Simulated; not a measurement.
## BeF2 (Fd-3m) at 2 levels of theory

One geometry, relaxed with PBE; plane waves with PAW potentials, scalar-relativistic. No spin polarisation. Gaps are the least over mesh and band path; pressure is positive in compression.

Space group Fd-3m:1 (No. 227). a = 7.200 Å, b = 7.200 Å, c = 7.200 Å, α = 90.00°, β = 90.00°, γ = 90.00°
```json
{"atom": "Be", "site": "8b", "symmetry": "-43m", "x": "0.0000", "y": "0.0000", "z": "0.5000"}
{"atom": "F", "site": "16d", "symmetry": ".-3m", "x": "0.1250", "y": "0.8750", "z": "0.3750"}
```

```json
{"level": "PBE", "cutoff (eV)": "420", "k mesh": "6×6×6", "gap (eV)": "7.73", "pressure (GPa)": "0.0"}
```

Q: What comes out on the same cell with r2SCAN?

A:
```
 level  cutoff (eV)  k mesh  gap (eV)  pressure (GPa)
r2SCAN          500   6×6×6      8.60            -2.2
```

The cell was found from a structure generator's guess, not taken from experiment.

Wall-clock times with 6 atoms in the input, where recorded: PBE cell relaxation, 8.4 s; PBE single point, 45 s; r2SCAN single point, 52 s. They ran on one thread of Arm Neoverse V1. This isn't a like-for-like benchmark. The hosts were shared, so the times are rough. The program was a development build.
